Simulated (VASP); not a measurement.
The system is NbTe2.

```
CELL_PARAMETERS angstrom
4.06290 0.00000 0.00000
-2.03145 3.51857 0.00000
0.00000 0.00000 6.55430
ATOMIC_POSITIONS crystal
Nb 0.00000 0.00000 0.00000
Te 0.33333 0.66667 0.25200
Te 0.66667 0.33333 0.74800
```

Measurements of this composition are mostly on another form, of space group No. 12.

Base run:

```yaml
Program: VASP 6.6.1
Functional: PBEsol
Potentials_or_basis: VASP PAW PBE potentials, release 64 (Nb_sv, Te)
Cutoff: 520 eV
k_mesh: 5 × 5 × 3
Occupations: gaussian, width 0.05 eV
Spin: collinear spin, ferromagnetic start
Starting_moments: "[0.5, 0.0, 0.0] μB"
```

Its results: band gap on the k mesh none (metal or under the smearing width); pressure -6.6 GPa; net moment 0.00 μB per cell; largest force 0.043 eV/Å.

Task: The run is repeated on the same cell with these changes: further incar settings from ALGO = Normal; EDIFF = 1e-06; NBANDS = 24 to ALGO = Normal; EDIFF = 1e-06; hubbard terms from none to Nb d U = 8 eV. What comes out?

Result: Band gap on the k mesh none (metal or under the smearing width); pressure -3.4 GPa; net moment 0.10 μB per cell; site moments Nb +0.12; Te -0.02 μB; largest force 0.284 eV/Å.

Caveats: the PAW data sets were made with another functional, which shifts forces and pressure a little; this functional lacks dispersion, which binds the layers, so the pressure and a relaxed spacing across them are unreliable; the U is typed as a test and isn't derived for this compound (some runs).

Wall time of the runs with 3 atoms in the input: PBEsol single point, 64 s; PBEsol+U single point, 1.7 min. They ran on one MPI rank of Intel Xeon Platinum 8259CL (Skylake/Cascade Lake). Launch command: `mpirun -np 1 vasp_std > vasp.out`. This isn't a like-for-like benchmark. The hosts were shared with other jobs.
